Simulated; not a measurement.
A crystal relaxed with r2SCAN in a plane-wave code has space group Cmmm (No. 65) and a = 6.592 Å, b = 6.621 Å, c = 6.244 Å.

```json
{"atom": "Ge", "site": "2b", "x": "0.5000", "y": "0.0000", "z": "0.0000"}
{"atom": "Sn", "site": "4k", "x": "0.0000", "y": "0.0000", "z": "0.7567"}
{"atom": "Xx", "site": "4g", "x": "0.2087", "y": "0.0000", "z": "0.0000"}
{"atom": "Xx", "site": "8n", "x": "0.5000", "y": "0.8121", "z": "0.7664"}
{"atom": "Sn", "site": "2c", "x": "0.5000", "y": "0.0000", "z": "0.5000"}
{"atom": "Xx", "site": "4h", "x": "0.1929", "y": "0.0000", "z": "0.5000"}
```

r2SCAN gives a direct gap of 1.74 eV at Γ. The PBE gap is direct at Γ: 1.07 eV. Meshes: r2SCAN 6×6×4, PBE 6×6×4. r2SCAN's ε∞ is 4.0 along x and y, 4.4 along z.

Task: Which element is Xx?
A. O
B. S
C. Se
D. Te

Result: A. Xx is O: a 12-atom cell of Sn3GeO8 built on the rutile structure (relaxed group Cmmm). Around Ge lie 6 O at 1.92 Å; around Sn lie 6 O at 2.05–2.07 Å; around O lie 1 Ge at 1.92 Å and 2 Sn at 2.05 Å; around O lie 1 Ge at 1.92 Å and 2 Sn at 2.07–2.08 Å; around Sn lie 6 O at 2.02–2.08 Å; around O lie 3 Sn at 2.02–2.05 Å.

Values at 0 K without nuclear motion; spin polarisation is off, and the phase may be a hypothetical one.

No spin-orbit coupling is included; it can move band edges with weight on the heavy atoms by tenths of an eV.

For a response run the program warns that the ground state's bands aren't all converged, so ε∞ carries an extra error.

Run times: 5 timed runs behind this (inputs of 12 atoms) took 10 to 95 s of wall time each (median 18 s), on one NVIDIA H100 GPU, with 2 threads of AMD EPYC 7R13 (Zen 3). Among them: r2SCAN single point, 10 s; PBE band structure, 14 s; r2SCAN relaxation, 18 s; PBE relaxation, 18 s. The times give a sense of scale, and aren't a controlled comparison. The hosts were shared with other jobs. The program was a development build.
